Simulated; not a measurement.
All numbers below come from DFT PBE, scalar-relativistic, plane waves, PAW. Several structures of ZrGa2S2 were relaxed, and the powder pattern of one of them was computed from 10° to 70° in 2θ (λ = 1.5406 Å; lines under 1 % are left out).

Cu Kα1 powder pattern (kinematic, no thermal factors).
```
2θ (°)  relative intensity
 16.36                 100
 17.42                  18
 23.98                  47
 24.73                  76
 29.80                   2
 35.26                  97
 37.60                 100
 39.10                  40
 39.59                   4
 41.72                  18
 43.10                  19
 50.53                   4
 50.72                  33
 52.50                  75
 53.66                  15
 53.85                   6
 56.86                   4
 57.23                  16
 63.11                   8
 64.83                  19
 66.02                   6
 67.70                   8
 68.70                   5
 69.37                   6
```

**Question.** Which structure gives it?
A.

Space group P6/mmm (No. 191). a = 4.284 Å, b = 4.284 Å, c = 8.318 Å, α = 90.00°, β = 90.00°, γ = 120.00°
```csv
atom,site,symmetry,x,y,z
Zr,1a,6/mmm,0.0000,0.0000,0.0000
Ga,2d,-6m2,0.3333,0.6667,0.5000
S,2e,6mm,0.0000,0.0000,0.2888
```

B.

Space group P-6m2 (No. 187). a = 4.680 Å, b = 4.680 Å, c = 5.280 Å, α = 90.00°, β = 90.00°, γ = 120.00°
```tsv
atom	site	symmetry	x	y	z
Zr	1e	-6m2	0.6667	0.3333	0.0000
Ga	2g	3m.	0.0000	0.0000	0.7300
S	1f	-6m2	0.6667	0.3333	0.5000
S	1c	-6m2	0.3333	0.6667	0.0000
```

C.

Space group P4/mmm (No. 123). a = 5.087 Å, b = 5.087 Å, c = 5.415 Å, α = 90.00°, β = 90.00°, γ = 90.00°
```
atom  site  symmetry       x       y       z
  Zr    1a     4/mmm  0.0000  0.0000  0.0000
  Ga    2h       4mm  0.5000  0.5000  0.2477
   S    2f      mmm. 0.5000  0.0000  0.0000
```

**Answer.** C. Its strongest line, at 2θ = 37.60°, has d = λ/(2 sin θ) = 2.390 Å and is the (1 0 2) reflection of the conventional P4/mmm cell with a = 5.087 Å, c = 5.415 Å. The others have their strongest lines at 26.3° (A); 40.8° (B).

The cells needn't be stable.
